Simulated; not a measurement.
# ThTe (CrB type): how the settings move a single-point run

How sensitive is a single-point run of ThTe (CrB type) to its settings? A reference run comes first, then three runs with altered input.

Program: an electronic-structure code. Level of theory: reference: DFT PBEsol, scalar-relativistic, plane waves, PAW. These are calculated values, not measurements.

## 1. The structure to begin with

Symmetry: Cmcm, No. 63, orthorhombic system. The conventional cell has a = 3.785 Å, b = 11.713 Å, c = 5.176 Å, α = 90.00°, β = 90.00°, γ = 90.00°. Around Th (site symmetry m2m) lie 7 Te at 3.17 to 3.28 Å. Around Te (site symmetry m2m) lie 7 Th at 3.17 to 3.28 Å.

As a file:

```
CELL_PARAMETERS angstrom
1.89244 -5.85628 0.00000
1.89244 5.85628 0.00000
0.00000 0.00000 5.17631
ATOMIC_POSITIONS crystal
Th 0.87339 0.12661 0.25000
Th 0.12661 0.87339 0.75000
Te 0.60254 0.39746 0.25000
Te 0.39746 0.60254 0.75000
```

## 2. The reference run

Contents of input.yaml:

```yaml
crystal:
  lattice:
    - [1.8924375085, -5.8562794543, 0.0]
    - [1.8924375085, 5.8562794543, 0.0]
    - [0.0, 0.0, 5.176310172]
  atoms:
    - { symbol: Th, position: [0.8733851806, 0.1266148194, 0.25] }
    - { symbol: Th, position: [0.1266148194, 0.8733851806, 0.75] }
    - { symbol: Te, position: [0.602542401, 0.397457599, 0.25] }
    - { symbol: Te, position: [0.397457599, 0.602542401, 0.75] }
basis:
  ecutwfc: 420
  ecutrho_ratio: 4
kpoints:
  mp_grid: { grid: [8, 8, 6] }
  band_path:
    path:
      - [[0.0, 0.0, 0.0], [-0.5, 0.5, 0.0], [-0.27610595, 0.72389405, 0.0]]
      - [[0.27610595, 0.27610595, 0.0], [0.0, 0.0, 0.0], [0.0, 0.0, 0.5], [0.27610595, 0.27610595, 0.5]]
      - [[-0.27610595, 0.72389405, 0.5], [-0.5, 0.5, 0.5], [-0.5, 0.5, 0.0]]
      - [[0.0, 0.0, 0.0], [0.0, 0.5, 0.0], [0.0, 0.5, 0.5], [0.0, 0.0, 0.5], [-0.5, 0.5, 0.5]]
    npoints: 14
hamiltonian:
  xc: pbesol
scf:
  occupations: { method: gaussian, width: 0.05 }
  n_extra_bands: 19
output:
  forces: true
  stress: true
  eigenvalues: true
  populations: true
  hubbard: { sites: [{ species: Th, l: f }] }
  dos: { projected: true, de: 0.02, nscf_kmesh: { grid: [12, 12, 9] } }
  bader: false
  write_density: true
  write_potential: true
  elf: true
  volumetric_format: npy
```

Launch:

```sh
$ dft run input.yaml --threads 4 --pin off --max-ram 4096MiB --backend cpu --events-out ev --progress --plain --runs-dir out
```

The main lines of its log:

```text
[...]
Basis set: ecut = 420 eV, 2277 PW (Γ), exchange–correlation on 90×90×72 points (8 copies of the dense FFT grid, shifted against one another)
[...]
k-points: 84 of 384
[...]
SCF iter   1: F=—  HF=-39919.517114 eV  |F-HF|=—  |Δ(HF+E_count)|=         —  Δρ=5.00e-3  dr2=2.63e-2  ethr=1.77e-3  ⟨swp⟩=6.0  Hψ=16253  notcnv=0  defer=36
preconditioner: auto → Kerker (q_TF=auto, 2.421 Å⁻¹)  [metal: Δε(μ)=0.019 eV  Ē_g=11.828 eV  σ=0.050 eV  W_gap=0.21  n_scr=26 (ndim 8)  ℏωp=19.6 eV  f_vac=0.000  D(μ)=3.09/eV (n_scr^D=22)]
SCF iter   2: F=—  HF=-39919.511450 eV  |F-HF|=—  |Δ(HF+E_count)|=   5.66e-3  Δρ=3.00e-3  dr2=9.63e-3  ethr=4.70e-5  ⟨swp⟩=2.1  Hψ=6364  notcnv=0  defer=1072
[...]
SCF iter   6: F=—  HF=-39919.509977 eV  |F-HF|=—  |Δ(HF+E_count)|=   2.06e-8  Δρ=1.17e-5  dr2=2.05e-7  ethr=4.20e-9  ⟨swp⟩=2.2  Hψ=5221  notcnv=0  defer=1074
SCF iter   7: F=-39919.509977 eV  HF=-39919.509977 eV  |F-HF|=8.06e-9  |Δ(HF+E_count)|=   4.06e-9  Δρ=2.79e-6  dr2=1.52e-8  ethr=1.79e-10  ⟨swp⟩=14.8  Hψ=29538  notcnv=0
[...]
SCF converged after 7 iterations
Free energy (F): -39919.509977 eV
[...]
E sigma→0 (E₀):  -39919.508073 eV
[...]
Fermi energy:    15.046768 eV
[...]
  P = ⅓ Tr σ = 0.0000 GPa (0.000 kbar)
[...]
```

It took 23 s on 4 threads of Arm Neoverse V2, shared host; peak memory 0.95 GiB.

## 3. Changed: hubbard.sites [{species: Th, l: f, u_eff: 5.0}], hubbard.double_counting amf

Contents of input.yaml:

```yaml
crystal:
  lattice:
    - [1.8924375085, -5.8562794543, 0.0]
    - [1.8924375085, 5.8562794543, 0.0]
    - [0.0, 0.0, 5.176310172]
  atoms:
    - { symbol: Th, position: [0.8733851806, 0.1266148194, 0.25] }
    - { symbol: Th, position: [0.1266148194, 0.8733851806, 0.75] }
    - { symbol: Te, position: [0.602542401, 0.397457599, 0.25] }
    - { symbol: Te, position: [0.397457599, 0.602542401, 0.75] }
basis:
  ecutwfc: 420
  ecutrho_ratio: 4
kpoints:
  mp_grid: { grid: [8, 8, 6] }
hamiltonian:
  xc: pbesol
  hubbard: { sites: [{ species: Th, l: f, u_eff: 5.0 }], double_counting: amf }
scf:
  occupations: { method: gaussian, width: 0.05 }
output:
  forces: true
  stress: true
```

Launch:

```sh
$ dft run input.yaml --threads 4 --pin off --max-ram 4096MiB --backend cpu --events-out ev --progress --plain --runs-dir out
```

Log, shortened:

```text
Warning: RAYON_NUM_THREADS=4 ignored (pool sized by the plan → 4); use --threads N
Th: projections on atomic orbitals take those of the free atom [Xe 4f14 5d10] 5f0 6s2 6p6 6d2 7s2, of charge +0.00 (hamiltonian.pseudopotentials.projection_atoms); the dataset's partial waves leave at most 9.8e-5 of an orbital's norm unspanned inside its sphere
Te: projections on atomic orbitals take those of the free atom [Kr] 4d10 5s2 5p4, of charge +0.00 (hamiltonian.pseudopotentials.projection_atoms); the dataset's partial waves leave at most 7.8e-6 of an orbital's norm unspanned inside its sphere
[...]
Pseudopotentials: kind: paw
Pseudopotential: Th, paw, valence charge 12, recommended cutoff 420 eV (normal), Th.paw
Pseudopotential: Te, paw, valence charge 16, recommended cutoff 420 eV (normal), Te.paw
Functional definition: PBEsol
[...]
Crystal: 4 atoms, lattice volume = 114.734 Å³
Basis set: ecut = 420 eV, 2277 PW (Γ), exchange–correlation on 90×90×72 points (8 copies of the dense FFT grid, shifted against one another)
Bands: 32, of which v1, the nominal top of the filled ones, is band 28 counted from 1 (27 counted from 0)
Symmetry: 8 space group operations
Space group: Cmcm (ITA 63), of the structure as read, at distance tolerance 4.9e-5 Å
k-points: 84 of 384
[...]
SCF iter   1: F=—  HF=-39920.760666 eV  |F-HF|=—  |Δ(HF+E_count)|=         —  Δρ=3.73e-2  dr2=3.79e0  ethr=3.10e-3  ⟨swp⟩=6.8  Hψ=12876  notcnv=0
[...]
SCF iter   8: F=-39919.534762 eV  HF=-39919.534762 eV  |F-HF|=4.39e-9  |Δ(HF+E_count)|=   6.41e-8  Δρ=2.40e-6  dr2=8.81e-9  ethr=1.79e-10  ⟨swp⟩=6.0  Hψ=11032  notcnv=0
[...]
SCF converged after 8 iterations
Free energy (F): -39919.534762 eV
[...]
E sigma→0 (E₀):  -39919.532810 eV
Entropy (-TS):   -0.003905 eV (-0.976 meV/atom)
Fermi energy:    15.044557 eV
[...]
DFT+U double counting: amf (around mean field; hamiltonian.hubbard.double_counting)
--- Forces (eV/Å), atoms counted from 1 ---
  atom   1  Th     0.00000000    -0.00942016     0.00000000
  atom   2  Th     0.00000000     0.00942016     0.00000000
  atom   3  Te     0.00000000     0.00462278     0.00000000
  atom   4  Te     0.00000000    -0.00462278     0.00000000
[...]
--- Stress (GPa, compression-positive) ---
       -0.076286       0.000000       0.000000
        0.000000      -0.064452       0.000000
        0.000000       0.000000      -0.047560
  P = ⅓ Tr σ = -0.0628 GPa (-0.628 kbar)
Occupation matrices written to <dir>
```

It took 6.4 s on 4 threads of Arm Neoverse V2, shared host; peak memory 0.93 GiB.

Changing the Hubbard U moves the energy by -6.2 meV/atom. The U term adds an energy of its own, so the shift says nothing about which run is better.

## 4. Variant: occupations.method fermi_dirac, occupations.width 0.2

Contents of input.yaml:

```yaml
crystal:
  lattice:
    - [1.8924375085, -5.8562794543, 0.0]
    - [1.8924375085, 5.8562794543, 0.0]
    - [0.0, 0.0, 5.176310172]
  atoms:
    - { symbol: Th, position: [0.8733851806, 0.1266148194, 0.25] }
    - { symbol: Th, position: [0.1266148194, 0.8733851806, 0.75] }
    - { symbol: Te, position: [0.602542401, 0.397457599, 0.25] }
    - { symbol: Te, position: [0.397457599, 0.602542401, 0.75] }
basis:
  ecutwfc: 420
  ecutrho_ratio: 4
kpoints:
  mp_grid: { grid: [8, 8, 6] }
hamiltonian:
  xc: pbesol
scf:
  occupations: { method: fermi_dirac, width: 0.2 }
output:
  forces: true
  stress: true
```

Launch:

```sh
$ dft run input.yaml --threads 4 --pin off --max-ram 4096MiB --backend cpu --events-out ev --progress --plain --runs-dir out
```

Log, shortened:

```text
Warning: RAYON_NUM_THREADS=4 ignored (pool sized by the plan → 4); use --threads N
band count auto-derived: 34 (N_el = 56.0; filled up to band 28; 32 by the electrons, moments and atoms)
[...]
[... 4 set-up lines as earlier in the session ...]
[...]
Crystal: 4 atoms, lattice volume = 114.734 Å³
Basis set: ecut = 420 eV, 2277 PW (Γ), exchange–correlation on 90×90×72 points (8 copies of the dense FFT grid, shifted against one another)
Bands: 34, of which v1, the nominal top of the filled ones, is band 28 counted from 1 (27 counted from 0)
[... 2 set-up lines as earlier in the session ...]
k-points: 84 of 384
[...]
SCF iter   1: F=—  HF=-39919.716044 eV  |F-HF|=—  |Δ(HF+E_count)|=         —  Δρ=4.20e-3  dr2=1.52e-2  ethr=1.77e-3  ⟨swp⟩=5.6  Hψ=24629  notcnv=0
[...]
SCF iter   6: F=-39919.711173 eV  HF=-39919.711173 eV  |F-HF|=1.63e-8  |Δ(HF+E_count)|=   1.01e-6  Δρ=1.01e-5  dr2=1.05e-7  ethr=2.05e-10  ⟨swp⟩=4.0  Hψ=17028  notcnv=0
[...]
SCF converged after 6 iterations
Free energy (F): -39919.711173 eV
[...]
E sigma→0 (E₀):  -39919.487811 eV
Entropy (-TS):   -0.446724 eV (-111.681 meV/atom)
Fermi energy:    15.050489 eV
[...]
--- Forces (eV/Å), atoms counted from 1 ---
  atom   1  Th     0.00000000    -0.01130993     0.00000000
  atom   2  Th     0.00000000     0.01130993     0.00000000
  atom   3  Te     0.00000000    -0.04833075     0.00000000
  atom   4  Te     0.00000000     0.04833075     0.00000000
[...]
--- Stress (GPa, compression-positive) ---
        0.565158       0.000000       0.000000
        0.000000       0.255184       0.000000
        0.000000       0.000000       0.414803
  P = ⅓ Tr σ = 0.4117 GPa (4.117 kbar)
```

Run time: 5.4 s. Hardware: 4 threads of Arm Neoverse V2, shared host; peak memory 0.66 GiB.

Changing the smearing moves the energy by +5.1 meV/atom (σ→0 values), and the pressure goes from 0.0 to 0.4 GPa and the largest force goes from 0.00 to 0.05 eV/Å. These settings are too coarse to quote as the system's properties.

## 5. Variant: mp_grid.grid [10, 10, 8]

Contents of input.yaml:

```yaml
crystal:
  lattice:
    - [1.8924375085, -5.8562794543, 0.0]
    - [1.8924375085, 5.8562794543, 0.0]
    - [0.0, 0.0, 5.176310172]
  atoms:
    - { symbol: Th, position: [0.8733851806, 0.1266148194, 0.25] }
    - { symbol: Th, position: [0.1266148194, 0.8733851806, 0.75] }
    - { symbol: Te, position: [0.602542401, 0.397457599, 0.25] }
    - { symbol: Te, position: [0.397457599, 0.602542401, 0.75] }
basis:
  ecutwfc: 420
  ecutrho_ratio: 4
kpoints:
  mp_grid: { grid: [10, 10, 8] }
hamiltonian:
  xc: pbesol
scf:
  occupations: { method: gaussian, width: 0.05 }
output:
  forces: true
  stress: true
```

Launch:

```sh
$ dft run input.yaml --threads 4 --pin off --max-ram 4096MiB --backend cpu --events-out ev --progress --plain --runs-dir out
```

Log, shortened:

```text
Warning: RAYON_NUM_THREADS=4 ignored (pool sized by the plan → 4); use --threads N
[...]
[... 4 set-up lines as earlier in the session ...]
[...]
Crystal: 4 atoms, lattice volume = 114.734 Å³
Basis set: ecut = 420 eV, 2277 PW (Γ), exchange–correlation on 90×90×72 points (8 copies of the dense FFT grid, shifted against one another)
Bands: 32, of which v1, the nominal top of the filled ones, is band 28 counted from 1 (27 counted from 0)
[... 2 set-up lines as earlier in the session ...]
k-points: 155 of 800
[...]
SCF iter   1: F=—  HF=-39919.523659 eV  |F-HF|=—  |Δ(HF+E_count)|=         —  Δρ=5.09e-3  dr2=2.80e-2  ethr=1.77e-3  ⟨swp⟩=8.0  Hψ=22901  notcnv=0
[...]
SCF iter   7: F=-39919.514667 eV  HF=-39919.514667 eV  |F-HF|=2.62e-9  |Δ(HF+E_count)|=   3.02e-8  Δρ=2.56e-6  dr2=8.99e-9  ethr=1.79e-10  ⟨swp⟩=5.3  Hψ=19923  notcnv=0
[...]
SCF converged after 7 iterations
Free energy (F): -39919.514667 eV
[...]
E sigma→0 (E₀):  -39919.513090 eV
Entropy (-TS):   -0.003153 eV (-0.788 meV/atom)
Fermi energy:    15.053918 eV
[...]
--- Forces (eV/Å), atoms counted from 1 ---
  atom   1  Th     0.00000000    -0.02883515     0.00000000
  atom   2  Th     0.00000000     0.02883515     0.00000000
  atom   3  Te     0.00000000    -0.01022514     0.00000000
  atom   4  Te     0.00000000     0.01022514     0.00000000
[...]
--- Stress (GPa, compression-positive) ---
        0.058412       0.000000       0.000000
        0.000000      -0.016620       0.000000
        0.000000       0.000000       0.033690
  P = ⅓ Tr σ = 0.0252 GPa (0.252 kbar)
```

Run time: 7.5 s. Hardware: 4 threads of Arm Neoverse V2, shared host; peak memory 0.75 GiB.

Changing the k-point mesh moves the energy by -1.2 meV/atom, and the largest force goes from 0.00 to 0.03 eV/Å. Sampling errors of the energy have no fixed sign.

## 6. All runs together

| run | ending | energy change | pressure (GPa) | gap (eV) | force (eV/Å) | cycles | time |
| --- | --- | --- | --- | --- | --- | --- | --- |
| reference | converged | 0 | 0.0 | 0.00 | 0.00 | 7 | 23 s |
| 1: hubbard.sites [{species: Th, l: f, u_eff: 5.0}], hubbard.double_counting amf | converged | -6.2 meV/atom (U changed: no physical gain or loss) | -0.1 | 0.00 | 0.01 | 8 | 6.4 s |
| 2: occupations.method fermi_dirac, occupations.width 0.2 | converged | +5.1 meV/atom (σ→0) | 0.4 | 0.00 | 0.05 | 6 | 5.4 s |
| 3: mp_grid.grid [10, 10, 8] | converged | -1.2 meV/atom | 0.0 | 0.00 | 0.03 | 7 | 7.5 s |

Times don't compare one to one where runs were asked for different outputs or read a saved state (see the inputs); cycles may leave out searches for a lower state.

Residual by cycle in the longest SCF loop of each run; runs are numbered as in the table. The quantity is the density residual dr2, in eV.

| cycle | reference | run 1 | run 2 | run 3 |
| --- | --- | --- | --- | --- |
| 1 | 0.0263 | 3.79 | 0.0152 | 0.028 |
| 2 | 0.00963 | 0.934 | 0.0063 | 0.0111 |
| 3 | 2.2e-4 | 0.0531 | 1.9e-4 | 2.8e-4 |
| 4 | 4.3e-5 | 9.9e-4 | 3.2e-5 | 4.4e-5 |
| 5 | 2.3e-6 | 1.4e-4 | 2.7e-6 | 2.4e-6 |
| 6 | 2.0e-7 | 8.1e-6 | 1.1e-7 | 2.0e-7 |
| 7 | 1.5e-8 | 2.2e-7 | - | 9.0e-9 |
| 8 | - | 8.8e-9 | - | - |

What this shows: A changed U is a change of model: its shifts are not errors of convergence.
